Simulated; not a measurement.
**InBiO₃: Electric field gradients**

The cell is an entry of the Crystallography Open Database (COD) whose atoms were relaxed with PBE, the cell held.

```cif
data_InBiO3
_symmetry_space_group_name_H-M 'Pnma'
_symmetry_Int_Tables_number 62
_cell_length_a 5.9546
_cell_length_b 8.3864
_cell_length_c 5.6018
_cell_angle_alpha 90.000
_cell_angle_beta 90.000
_cell_angle_gamma 90.000
loop_
_atom_site_label
_atom_site_type_symbol
_atom_site_symmetry_multiplicity
_atom_site_Wyckoff_symbol
_atom_site_fract_x
_atom_site_fract_y
_atom_site_fract_z
In In 4 b 0.0000 0.0000 0.5000
Bi Bi 4 c 0.0437 0.7500 0.9864
O9 O 8 d 0.1854 0.4396 0.1736
O17 O 4 c 0.9537 0.7500 0.3697
```

One atom of each set is listed.

The numbers come from a DFT calculation (r2SCAN, plane waves and PAW, scalar-relativistic, 500 eV cutoff, Γ-centred 4×3×5 k-points, Fermi–Dirac smearing 0.02 eV).

V_zz is the principal component of the electric field gradient with the largest magnitude, η = (V_xx − V_yy)/V_zz and C_Q = eQV_zz/h. ν_Q = 3|C_Q|/[2I(2I − 1)].

¹¹⁵In: I = 9/2, Q = 772.0 mb; 209Bi: I = 9/2, Q = -516.0 mb; ¹⁷O: I = 5/2, Q = -25.58 mb. Nuclear quadrupole moments: year-2017 set (Pyykkö).

Task: Give the quadrupolar parameters of the distinct sites.

Result: 

| site | atoms | first shell | C_Q (MHz) | η | ν_Q (MHz) |
| --- | --- | --- | --- | --- | --- |
| In | 4 | 6 O at 2.17–2.24 Å | 78.3 | 0.59 | 3.26 |
| Bi | 4 | 3 O at 2.21–2.28 Å; also 5 O at 2.57–2.93 Å | -191 | 0.46 | 7.96 |
| O9 | 8 | 2 In at 2.17–2.20 Å, 1 Bi at 2.28 Å; also 2 Bi at 2.86–2.93 Å | 3.08 | 0.57 | 0.462 |
| O17 | 4 | 2 Bi at 2.21–2.57 Å, 2 In at 2.24 Å | 3.42 | 0.13 | 0.512 |

At O9 V_zz stands upright on the plane through its three neighbours (within 3°).

At this cell the principal stresses reach 5 GPa in size with r2SCAN, which can matter for small gradients. The largest force is 0.3 eV/Å, so the atoms aren't at the calculated equilibrium and relaxing them would move these values. Spin–orbit coupling is left out, which by the program's warning shifts gradients at and beside Bi by some per cent, and by up to a factor of two.

Hardware: 1 thread of Arm Neoverse V1 (aarch64; 8 cores open to the job, memory cap 3.0 GiB, no GPU), a shared host with a load of 0.4 a core. Wall time 2.1 min, CPU time 2.1 min, peak memory 1.3 GiB.
